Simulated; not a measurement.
Computed with DFT PBE, scalar-relativistic, plane waves, PAW, and for the lanthanide a 4f-in-core norm-conserving potential. Settings: cutoff 690 eV, Γ-centred meshes spaced at most about 0.3 Å⁻¹, and about 0.25 Å⁻¹ or finer for metals (2π included), Gaussian smearing. No spin polarisation.

Each guess is relaxed in cell and atoms at zero pressure, on a coarse mesh first where it starts far from rest and then on a converged one. The steps can't lower the symmetry of the start, but it can rise. Energies are static (0 K, no zero-point motion).

This guess for TbS isn't its lowest structure:

```yaml
crystal:
  lattice:
    - [3.42522, 0.00000, 0.00000]
    - [0.00000, 3.42522, 0.00000]
    - [0.00000, 0.00000, 3.99652]
  atoms:
    - { symbol: Tb, position: [0.00000, 0.00000, 0.00000] }
    - { symbol: S, position: [0.50000, 0.50000, 0.50000] }
```

Question: Where does the relaxation end?

Answer: P4/mmm at 23.4 Å³/atom → Pm-3m (caesium chloride type) at 19.9 Å³/atom. Conventional cell: a = 3.413 Å. Around Tb lie 8 S at 2.96 Å and 6 Tb at 3.41 Å; S has 8 Tb at 2.96 Å and 6 S at 3.41 Å.

```cif
data_structure
_symmetry_space_group_name_H-M 'Pm-3m'
_symmetry_Int_Tables_number 221
_cell_length_a 3.4132
_cell_length_b 3.4132
_cell_length_c 3.4132
_cell_angle_alpha 90.000
_cell_angle_beta 90.000
_cell_angle_gamma 90.000
_cell_volume 39.76
loop_
_atom_site_label
_atom_site_type_symbol
_atom_site_symmetry_multiplicity
_atom_site_Wyckoff_symbol
_atom_site_fract_x
_atom_site_fract_y
_atom_site_fract_z
_atom_site_occupancy
Tb1 Tb 1 a 0.00000 0.00000 0.00000 1
S1 S 1 b 0.50000 0.50000 0.50000 1
```

Question: Compare it with the lowest TbS structure at this level.

Answer: It lies 0.35 eV/atom above the lowest of the 4 forms computed, a structure that the Crystallography Open Database (COD) lists, of the rock salt type. Space group Fm-3m (No. 225), cubic, a = 5.546 Å. Around Tb lie 6 S at 2.77 Å; S has 6 Tb at 2.77 Å. That form has 21.3 Å³/atom and no gap on its mesh, nor has the guess's end. Counting S atoms around Tb (those within 1.25 times the shortest such distance or 1.15 times the sum of covalent radii, 1.27 where that leaves under three), the guess's end has Tb 8 and the lowest form has Tb 6.

In Fm-3m, Pm-3m an odd number of valence electrons (the lanthanide is held trivalent, its 4f shell in the core) allows no gap without spin; another valence of the lanthanide, a larger cell or a magnetic state could open one. Some structure types and database cells were kept out of the candidates from the start, so a known form may be missing.

The lanthanide is trivalent by construction, without f bands, f moments or other valences.
